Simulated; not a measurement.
Sn3Mo: from a trial structure to a relaxed crystal

These are results of an electronic-structure code, DFT PBE, scalar-relativistic, plane waves, PAW, not measurements. Cutoff 420 eV, Γ-centred k mesh, Gaussian smearing, no spin polarisation in the final step.

The start puts Sn3Mo on the ReO3 structure type (Pm-3m, No. 221), with Mo in place of Re, Sn in place of O, at a guessed volume.

```yaml
crystal:
  lattice:
    - [4.87799, 0.00000, 0.00000]
    - [0.00000, 4.87799, 0.00000]
    - [0.00000, 0.00000, 4.87799]
  atoms:
    - { symbol: Sn, position: [0.50000, 0.00000, 0.00000] }
    - { symbol: Sn, position: [0.00000, 0.50000, 0.00000] }
    - { symbol: Sn, position: [0.00000, 0.00000, 0.50000] }
    - { symbol: Mo, position: [0.00000, 0.00000, 0.00000] }
```

Steps on the 4×4×4 mesh (4 atoms). 5 of 5 steps are shown, and the free energy counts from the last. Trial steps that were taken back and renewals of the plane-wave basis can be among the rows.

| step | ΔF (meV/atom) | V (Å³/atom) | P (GPa) |
| --- | --- | --- | --- |
| 1 | 391.3 | 29.02 | 20.64 |
| 2 | 49.8 | 33.47 | 5.67 |
| 3 | 5.8 | 35.53 | 1.48 |
| 4 | 2.0 | 36.33 | 0.18 |
| 5 | 0.0 | 36.33 | 0.19 |

A final relaxation ran on a 8×8×8 mesh. The relaxed crystal, Pm-3m (No. 221):

```cif
data_structure
_symmetry_space_group_name_H-M 'Pm-3m'
_symmetry_Int_Tables_number 221
_cell_length_a 5.2641
_cell_length_b 5.2641
_cell_length_c 5.2641
_cell_angle_alpha 90.000
_cell_angle_beta 90.000
_cell_angle_gamma 90.000
_cell_volume 145.87
loop_
_atom_site_label
_atom_site_type_symbol
_atom_site_symmetry_multiplicity
_atom_site_Wyckoff_symbol
_atom_site_fract_x
_atom_site_fract_y
_atom_site_fract_z
_atom_site_occupancy
Sn1 Sn 3 d 0.50000 0.00000 0.00000 1
Mo1 Mo 1 a 0.00000 0.00000 0.00000 1
```

For Sn3Mo, the volume per atom is 36.47 Å³, the density is 5.15 g/cm³ and the energy over the elements is 0.273 eV/atom. The gap on the 8×8×8 mesh is 0.28 eV.

The zero of energy is the elements' standard structures at the same level; no fitted shifts are applied.

The final run used a 8×8×8 mesh on its 4-atom cell and 0.01 eV smearing.

A structure relaxed within its symmetry needn't be a true minimum.

Cost: 3 runs of about 0.96 core-minutes in all, on Arm Neoverse V2 (shared hosts).